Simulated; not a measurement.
# Calculated XPS core lines for Ca2GeO4

Cell: a refined structure from the COD, ions relaxed with PBE at fixed cell; a hole's nearest image is 5.2 Å away.

Space group Pnma (No. 62); a = 11.3919, b = 6.7800, c = 5.2424 Å.

```
site  Wyckoff  site symmetry       x       y       z
 Ca1       4a             -1  0.5000  0.0000  0.5000
 Ca5       4c            .m.  0.2202  0.2500  0.5083
 Ge9       4c            .m.  0.4036  0.2500  0.0698
 O13       4c            .m.  0.4070  0.2500  0.7342
 O17       4c            .m.  0.5473  0.2500  0.2142
 O21       8d              1  0.3355  0.0420  0.2187
```

One atom of each set is listed.

Method: Kohn–Sham DFT, PBE, plane waves and PAW, scalar-relativistic, 420 eV cutoff, Γ-centred 2×3×4 k-points, fixed occupations.

Each value is a total-energy difference between the cell with one core hole and the ground state (ΔSCF), counted from the top of the valence band. The cell with the hole is spin-polarised, as the shell with the hole is left with one unpaired spin. The periodic images are corrected with the calculated ε∞ = 3.11, 3.19, 3.30.

**Question.** Give the Ca 2p, Ge 3d, O 1s lines of each distinct site.

**Answer.** 

```
 line  atom                               first shell  E_B (eV)  shift from the lowest of its kind (eV)  j = l + ½ / j = l − ½ (eV)
Ca 2p     1                        6 O at 2.33–2.40 Å     343.4                                    0.20               342.2 / 345.8
Ca 2p     5                        6 O at 2.29–2.45 Å     343.2                                    0.00               342.0 / 345.6
Ge 3d     9                        4 O at 1.76–1.80 Å      29.2                                       –                 29.0 / 29.6
 O 1s    13  1 Ge at 1.76 Å; also 3 Ca at 2.35–2.43 Å     527.8                                    0.50                           –
 O 1s    17       1 Ge at 1.80 Å, 3 Ca at 2.29–2.33 Å     527.3                                    0.08                           –
 O 1s    21  1 Ge at 1.79 Å; also 3 Ca at 2.35–2.45 Å     527.2                                    0.00                           –
```

For p, d and f shells E_B is the weighted mean of the two lines, whose splitting comes from the free atom's Dirac orbitals.

The program doubts some values: the hole's higher moments are large; the potential far from the hole hasn't levelled off. Shifts between sites are good to a few tenths of an eV; absolute PBE values can be off by an eV or more. Multiplets, satellites and widths aren't calculated.

Time and hardware: the run behind this (28 atoms in its input) needed 6.2 min on 4 threads of Arm Neoverse V2. Launch command: `dft run input.yaml --threads 4 --pin off --max-ram 8192MiB --backend cpu --events-out ev --progress --plain --runs-dir out`. The host was shared with other jobs. The program was a development build.
